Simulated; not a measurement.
Two states of NbP

```yaml
crystal:
  lattice:
    - [5.30009, 2.65005, 2.65005]
    - [2.65005, 5.30009, 2.65005]
    - [2.65005, 2.65005, 5.30009]
  atoms:
    - { symbol: Nb, position: [0.00000, 0.00000, 0.00000] }
    - { symbol: Nb, position: [0.50000, 0.50000, 0.50000] }
    - { symbol: P, position: [0.25000, 0.25000, 0.25000] }
    - { symbol: P, position: [0.75000, 0.75000, 0.75000] }
```

Level: PBE, with U_eff = 2.14 eV on Nb d (all-electron-ortho-atomic projectors); 420 eV; 6×6×6 Γ-centred mesh; fermi-dirac occupations (width 0.0598 eV); the program, fixed geometry.

State A: Nb1 up, Nb2 down (collinear spin). State B: Nb1 up, Nb2 up (collinear spin).

Problem. Compare the two self-consistent states.

Solution. State A is lower by 26.5 meV an atom at zero smearing.

```tsv
state	free energy (meV/atom)	largest moment in a small sphere (μB)	net moment (μB/cell)	gap on mesh (eV)	pressure (GPa)	largest force (eV/Å)
A	0.0	1.06	0.00	metal	-8.7	0.00
B	26.4	0.56	1.49	metal	-14.6	0.00
```

Origin: a known structure type with other elements, at an estimated volume, so it need not be a known compound. Caveats: the k mesh is coarse if the cell is a metal; atoms or cell far from equilibrium.

Of two timed runs behind this (inputs of 4 atoms), the shorter took 48 s of wall time and the longer 2.3 min, on one thread (processor not recorded). The program was a development build.
